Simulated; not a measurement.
Computed with an electronic-structure code, DFT PBE, scalar-relativistic, plane waves, PAW, and for the lanthanide a 4f-in-core norm-conserving potential. All cells share a 690 eV cutoff and Γ-centred k meshes spaced about 0.3 Å⁻¹ or finer (0.25 for metals, 2π included). No spin polarisation.

Temperature and zero-point effects are left out.

Compare these two cells of TmInO2, each relaxed at this level.

A.

```
CELL_PARAMETERS angstrom
3.37436 0.00000 0.00000
-1.68718 2.92228 0.00000
0.00000 0.00000 6.68904
ATOMIC_POSITIONS crystal
Tm 0.00000 0.00000 0.00000
In 0.00000 0.00000 0.50000
O 0.33333 0.66667 0.16924
O 0.66667 0.33333 0.83076
```

B.

```
CELL_PARAMETERS angstrom
-2.02870 2.02870 5.12592
2.02870 -2.02870 5.12592
2.02870 2.02870 -5.12592
ATOMIC_POSITIONS crystal
Tm 0.37333 0.37333 0.00000
In 0.06144 0.06144 0.00000
O 0.94388 0.44388 0.50000
O 0.44388 0.94388 0.50000
```

**Question.** Which form is favoured at zero pressure, and by what margin per atom?

**Answer.** A is lower, by 15 meV/atom. A has space group P-3m1 (No. 164), 16.5 Å³/atom and a gap of 0.17 eV on its mesh; B has space group I4mm (No. 107), 21.1 Å³/atom and a gap of 2.25 eV. Counting O atoms around In and Tm (those within 1.25 times the shortest such distance or 1.15 times the sum of covalent radii; the shortest distance is added where it is long for a bond), A has Tm 6, In 6 from 2.9 Å and B has Tm 4, In 4. The denser one is the lower, and pressure would at first widen the difference. In A, Tm has 6 O at 2.25 Å and 2 In at 3.34 Å; In is surrounded by 6 O at 2.95 Å, 2 Tm at 3.34 Å and 6 In at 3.37 Å; O is surrounded by 3 Tm at 2.25 Å and 3 In at 2.95 Å. In B, around Tm lie 4 O at 2.15 Å, 1 In at 3.20 Å and 4 In at 3.46 Å; around In lie 4 O at 2.36 Å, 1 Tm at 3.20 Å and 4 Tm at 3.46 Å; around O lie 2 Tm at 2.15 Å and 2 In at 2.36 Å. Both come from trial cells of a structure search, whose lowest cell (delafossite type, R-3m, 16.7 Å³/atom) lies 158 meV/atom below the lower of the two.

Kohn–Sham gaps at this level usually fall short of measured ones. Small gaps are read on the mesh alone, and bands can cross between its points. Cells relaxed within their symmetry can be saddle points. Some candidate types were left out of the draw beforehand, so a known form may be missing.

The lanthanide is trivalent by construction, without f bands, f moments or other valences.

Run times: 3 of the runs behind this (PBE cell relaxation; inputs of 4 atoms) needed 87 s to 6 min of wall time each, on one thread of Arm Neoverse V1. Launch command: `dft run input.yaml --threads 1 --pin off --max-ram 2816MiB --backend cpu --events-out ev --progress --plain --runs-dir out`. The hosts were shared with other jobs. The program was a development build.
